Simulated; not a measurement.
input.yaml

```yaml
crystal:
  lattice:
    - [3.1719558422, 0.0, 0.0]
    - [0.0, 3.1719558422, 0.0]
    - [0.0, 0.0, 3.1719558422]
  atoms:
    - { symbol: Tl, position: [0.0, 0.0, 0.0] }
hamiltonian:
  xc: revpbe
  pseudopotentials:
    kind: paw
    paw:
      Tl: "pseudopotentials/Tl.paw"
basis:
  ecutwfc: 420
  fft_grid_basis: typed
kpoints:
  mp_grid: { grid: [11, 11, 11], shift: [0, 0, 0] }
magnetization:
  spin_polarized: false
scf:
  occupations: { method: fermi_dirac, width: 0.1 }
  lower_state_search: "off"
output:
  stress: true
```

Terminal output

```
Engine: dft, aarch64-unknown-linux-gnu
Pseudopotentials: kind: paw
Pseudopotential: Tl, paw, valence charge 13, recommended cutoff 420 eV (normal) 
Functional definition: revPBE
  parameter kappa = 1.245
  parameter beta = 0.06672455060314922
  exchange = pbe_x(kappa = kappa, mu = beta*pi^2/3)
  correlation = pbe_c(beta = beta)
Crystal: 1 atoms, lattice volume = 31.914 Å³
Basis set: ecut = 420 eV, 619 PW (Γ)
Bands: 11, of which v1, the nominal top of the filled ones, is band 7 counted from 1 (6 counted from 0)
Symmetry: 48 space group operations
Space group: Pm-3m (ITA 221), of the structure as read, at distance tolerance 3.2e-5 Å
k-points: 56 of 1331
Non-local potential: Tl, projectors of the file, l = 0: 2, l = 1: 2, l = 2: 2, l = 3: 1
PAW form: soft (Blöchl's): semilocal exchange-correlation on the pseudo side does not see the compensation charge
PAW frozen core: Tl, regenerated for the run's functional, and the local potential with it (the file was generated under x = pbe(κ = 0.804, μ = 0.2195149727645171), c = pbe(β = 0.06672455060314922))
PAW one-centre angular grid: Tl, 590 points (default); XC on 64 Gauss nodes
Initial density: superposition of atomic densities (neutral atoms: chi_scale 0, normalization atom), corrected by the library's trained network
Initial wavefunctions: pseudopotential atomic-orbital guess
Functional: x = revpbe(κ = 1.245, μ = 0.2195149727645171), c = pbe(β = 0.06672455060314922)
SCF iter   1: F=—  HF=-11454.653170 eV  |F-HF|=—  |Δ(HF+E_count)|=         —  Δρ=1.15e-3  dr2=4.05e-4  ethr=1.77e-3  ⟨swp⟩=5.3  Hψ=3897  notcnv=0
SCF iter   2: F=—  HF=-11454.652458 eV  |F-HF|=—  |Δ(HF+E_count)|=   7.12e-4  Δρ=5.02e-4  dr2=7.47e-5  ethr=3.11e-6  ⟨swp⟩=2.1  Hψ=1375  notcnv=0
SCF iter   3: F=—  HF=-11454.652447 eV  |F-HF|=—  |Δ(HF+E_count)|=   1.07e-5  Δρ=6.58e-5  dr2=7.39e-7  ethr=5.74e-7  ⟨swp⟩=2.0  Hψ=966  notcnv=0
iter 4 did not close the SCF: its close was put off for the readings that it lacked (scf_convergence_deferred on its scf_iter line)
SCF iter   4: F=-11454.652448 eV  HF=-11454.652448 eV  |F-HF|=7.07e-8  |Δ(HF+E_count)|=   1.08e-6  Δρ=1.85e-5  dr2=6.70e-8  ethr=5.68e-9  ⟨swp⟩=2.8  Hψ=973  notcnv=0
iter 5 did not close the SCF: its close was put off for the readings that it lacked (scf_convergence_deferred on its scf_iter line)
SCF iter   5: F=-11454.652448 eV  HF=-11454.652448 eV  |F-HF|=6.57e-9  |Δ(HF+E_count)|=   9.82e-8  Δρ=2.81e-6  dr2=1.08e-9  ethr=5.16e-10  ⟨swp⟩=2.0  Hψ=967  notcnv=0
SCF iter   6: F=-11454.652448 eV  HF=-11454.652448 eV  |F-HF|=7.28e-12  |Δ(HF+E_count)|=   7.39e-9  Δρ=1.38e-7  dr2=5.91e-12  ethr=8.29e-12  ⟨swp⟩=1.4  Hψ=1785  notcnv=0
SCF 1 converged in 6 iterations: F = -11454.652448 eV  dr2 = 5.91e-12
SCF converged after 6 iterations
Free energy (F): -11454.652448 eV
Harris-Foulkes:  -11454.652448 eV  (|F-HF|=7.28e-12)
Internal energy: -11454.634249 eV  (E = F + TS)
E sigma→0 (E₀):  -11454.643349 eV
Entropy (-TS):   -0.018200 eV (-18.200 meV/atom)
Fermi energy:    9.084149 eV
--- Per-component energies (eV) ---
  E_band       = -11.185590
  E_kinetic    = 333.983014
  E_local      = -975.454457  (includes V_loc(G=0)·N_el)
  E_nonlocal   = 316.818271
  E_hartree    = 364.114227
  E_xc         = -230.917272
  E_vxc        = -141.825257  (∫ρ·V_xc dr)
  E_paw        = -10174.853673  (= ΣΔE_a)
  E_vpaw       = -272.935621  (= ΣTr[D̂ρ^β])
  E_aug_tail   = 0.000034  (compensation charges beyond the density's cutoff)
  E_ewald      = -1088.394274
  E_core_change = 0.069881  (= ΣΔE_core)
  E_smearing   = -0.018200  (= −TS)
  E_closure    = 0.000000  (closes the sum)
  Σ components = -11454.652448   (vs F -11454.652448, Δ=0.00e0)
--- Stress (GPa, compression-positive) ---
        3.273419      -0.000000      -0.000000
       -0.000000       3.273419      -0.000000
        0.000000       0.000000       3.273419
  P = ⅓ Tr σ = 3.2734 GPa (32.734 kbar)
```

Cost: the revPBE equation of state behind this needed 1.7 s on 2 threads of Arm Neoverse N1. The host was shared, and the program was a development build.
